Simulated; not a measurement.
input.yaml

```yaml
crystal:
  lattice:
    - [12.0, 0.0, 0.0]
    - [0.0, 12.3, 0.0]
    - [0.0, 0.0, 12.6]
  atoms:
    - { symbol: Cl, position: [0.5, 0.5, 0.4204904953] }
    - { symbol: Cl, position: [0.5, 0.5, 0.5795095047] }
hamiltonian:
  xc: pbe0
  pseudopotentials:
    kind: paw
    paw:
      Cl: "pseudopotentials/Cl.paw"
basis:
  ecutwfc: 420
  fft_grid_basis: typed
kpoints:
  mp_grid: { grid: [1, 1, 1], shift: [0, 0, 0] }
magnetization:
  spin_polarized: false
scf:
  occupations: { method: fermi_dirac, width: 0.01 }
```

Terminal output

```
Engine: dft, x86_64-unknown-linux-gnu
Pseudopotentials: kind: paw
Pseudopotential: Cl, paw, valence charge 7, recommended cutoff 420 eV (normal) 
Functional definition: PBE0
  parameter a = 0.25
  parameter kappa = 0.804
  parameter beta = 0.06672455060314922
  exchange = (1 - a)*pbe_x(kappa = kappa, mu = beta*pi^2/3) + a*exact_x
  correlation = pbe_c(beta = beta)
Crystal: 2 atoms, lattice volume = 1859.760 Å³
Basis set: ecut = 420 eV, 36331 PW (Γ)
Bands: 11, of which v1, the nominal top of the filled ones, is band 7 counted from 1 (6 counted from 0)
Symmetry: 8 space group operations
Space group: Pmmm (ITA 47), of the structure as read, at distance tolerance 1.2e-4 Å
k-points: 1
Non-local potential: Cl, projectors of the file, l = 0: 2, l = 1: 2, l = 2: 2
PAW form: soft (Blöchl's): semilocal exchange-correlation on the pseudo side does not see the compensation charge
PAW frozen core: Cl, regenerated for the run's functional, and the local potential with it (the file was generated under x = pbe(κ = 0.804, μ = 0.2195149727645171), c = pbe(β = 0.06672455060314922))
PAW one-centre angular grid: Cl, 110 points (default); XC on 64 Gauss nodes
Initial density: superposition of atomic densities (neutral atoms: chi_scale 0, normalization atom), corrected by the library's trained network
Initial wavefunctions: pseudopotential atomic-orbital guess
Functional: x = pbe(κ = 0.804, μ = 0.2195149727645171), c = pbe(β = 0.06672455060314922), warm-up for x = 0.75 pbe(κ = 0.804, μ = 0.2195149727645171) + 0.25 exact, c = pbe(β = 0.06672455060314922)
SCF iter   1: F=—  HF=-2158.887968 eV  |F-HF|=—  |Δ(HF+E_count)|=         —  Δρ=2.31e-4  dr2=3.50e-4  ethr=1.77e-3  ⟨swp⟩=17.0  Hψ=77  notcnv=0
SCF iter   2: F=—  HF=-2158.888411 eV  |F-HF|=—  |Δ(HF+E_count)|=   4.44e-4  Δρ=1.10e-4  dr2=4.87e-5  ethr=2.50e-6  ⟨swp⟩=4.0  Hψ=35  notcnv=0  defer=3
iter 3 solved again at ethr=2.42e-8 eV; its pass at ethr=3.48e-7 eV (dr2=3.39e-6 eV) is discarded
SCF iter   3: F=-2158.888582 eV  HF=-2158.888569 eV  |F-HF|=1.28e-5  |Δ(HF+E_count)|=   1.58e-4  Δρ=2.89e-5  dr2=3.52e-6  ethr=2.42e-8  ⟨swp⟩=3.0  Hψ=57  notcnv=0  defer=3
SCF 1 stopped early in 3 iterations: F = -2158.888582 eV  dr2 = 3.52e-6
Initial density: handed on by an earlier stage of this run
Initial wavefunctions: those handed on with the density
Functional: x = 0.75 pbe(κ = 0.804, μ = 0.2195149727645171) + 0.25 exact, c = pbe(β = 0.06672455060314922)
Exchange kernel: α = 0.2500, full range, Wigner–Seitz truncation, v(0) = 5181.9879 eV·Å³, q-mesh 1×1×1, nearest image of the exchange supercell L = 12.00 Å, pair-density grid 54×54×54, without the augmentation charges, whose exchange is taken in its separable form (sized by the pseudopotential files, 81×81×90 at the most)
Frozen-core exchange: fock
SCF iter   1: F=—  HF=-2160.540713 eV  |F-HF|=—  |Δ(HF+E_count)|=         —  Δρ=6.86e-4  dr2=4.44e-3  ethr=2.51e-7  ⟨swp⟩=20.0  Hψ=89  notcnv=1
SCF iter   2: F=—  HF=-2160.539174 eV  |F-HF|=—  |Δ(HF+E_count)|=   1.54e-3  Δρ=2.90e-4  dr2=9.61e-4  ethr=2.51e-7  ⟨swp⟩=4.0  Hψ=38  notcnv=0
SCF iter   3: F=—  HF=-2160.542024 eV  |F-HF|=—  |Δ(HF+E_count)|=   2.85e-3  Δρ=1.06e-4  dr2=1.16e-4  ethr=2.51e-7  ⟨swp⟩=7.0  Hψ=44  notcnv=0
SCF iter   4: F=—  HF=-2160.541982 eV  |F-HF|=—  |Δ(HF+E_count)|=   4.20e-5  Δρ=1.45e-5  dr2=7.24e-6  ethr=2.51e-7  ⟨swp⟩=5.0  Hψ=32  notcnv=0
SCF iter   5: F=-2160.542030 eV  HF=-2160.542031 eV  |F-HF|=1.67e-6  |Δ(HF+E_count)|=   4.89e-5  Δρ=1.63e-5  dr2=2.92e-6  ethr=2.34e-8  ⟨swp⟩=4.0  Hψ=28  notcnv=0
SCF 2 stopped early in 5 iterations: F = -2160.542030 eV  dr2 = 2.92e-6
hybrid outer 1: dexx = +3.722e-3 eV, tail = 8.82e-6 eV
Exchange kernel: α = 0.2500, full range, Wigner–Seitz truncation, v(0) = 5181.9879 eV·Å³, q-mesh 1×1×1, nearest image of the exchange supercell L = 12.00 Å, pair-density grid 54×54×54, without the augmentation charges, whose exchange is taken in its separable form (sized by the pseudopotential files, 81×81×90 at the most)
Frozen-core exchange: fock
SCF iter   1: F=—  HF=-2160.542039 eV  |F-HF|=—  |Δ(HF+E_count)|=         —  Δρ=5.33e-6  dr2=6.54e-7  ethr=3.15e-7  ⟨swp⟩=11.0  Hψ=40  notcnv=0
iter 2 solved again at ethr=1.37e-10 eV; its pass at ethr=3.49e-9 eV (dr2=1.92e-8 eV) is discarded
SCF iter   2: F=-2160.542039 eV  HF=-2160.542039 eV  |F-HF|=3.72e-9  |Δ(HF+E_count)|=   1.97e-7  Δρ=1.57e-6  dr2=2.25e-8  ethr=1.37e-10  ⟨swp⟩=3.0  Hψ=44  notcnv=0
eigensolver tolerance schedule: the retry pair's looser diagonalisation over-reported the residual by 0.10 of it (diagonalisation noise at 0.10 of the residual, at the tolerance the schedule requests for it); recorded, not acted on — ethr = c·dr2/N_el stays at c = 1.0e-1
SCF 3 converged in 2 iterations: F = -2160.542039 eV  dr2 = 2.25e-8
hybrid outer 2: dexx = +4.133e-8 eV, tail = 4.72e-8 eV, Δε = 1.09e-3 eV (about 1.54e-4 eV left of the loop's levels)
hybrid SCF converged: 2 outer / 7 inner (+3 warm-up), last move |dexx| = 4.13e-8 eV, tail = 4.72e-8 eV
Stability not checked: this state was not tested for a lower state beside it, because the functional holds exact exchange (a hybrid, or Hartree-Fock), whose exchange loop this test does not read (fock_operator; see scf.lower_state_search)
Free energy (F): -2160.542039 eV
Frozen-core exchange: fock
Harris-Foulkes:  -2160.542039 eV  (|F-HF|=3.72e-9)
Internal energy: -2160.542039 eV  (E = F + TS)
E sigma→0 (E₀):  -2160.542039 eV
Fermi energy:    -5.780351 eV
--- Per-component energies (eV) ---
  E_band       = -200.307960
  E_kinetic    = 318.621508
  E_local      = -1751.922904  (includes V_loc(G=0)·N_el)
  E_nonlocal   = 56.957930
  E_hartree    = 717.723506
  E_xc         = -163.172482
  E_vxc        = -185.632765  (∫ρ·V_xc dr)
  E_exx        = -35.753103  (= α·E_x^exact, valence–valence)
  E_paw        = -1332.512760  (= ΣΔE_a)
  E_vpaw       = -2.275656  (= ΣTr[D̂ρ^β])
  E_aug_tail   = 0.000183  (compensation charges beyond the density's cutoff)
  E_ewald      = 29.724871
  E_core_change = -0.208788  (= ΣΔE_core)
  E_smearing   = -0.000000  (= −TS)
  E_closure    = -0.000000  (closes the sum)
  Σ components = -2160.542039   (vs F -2160.542039, Δ=0.00e0)
--- Band table (eV) ---
  k-point 0: bands = ["-25.9630", "-21.4798", "-13.0330", "-11.3290", "-11.3290", "-8.5100", "-8.5100", "-3.0576"]
  guard bands above this table: 3 of the run's 11 bands. The solve was not asked for them (output.publish_guard_bands: true or output.eigenvalues: true publishes all)
```

Cost: the run behind this (2 atoms in its input) took 4.8 s of wall time on 4 threads (processor not recorded). The program was a development build.
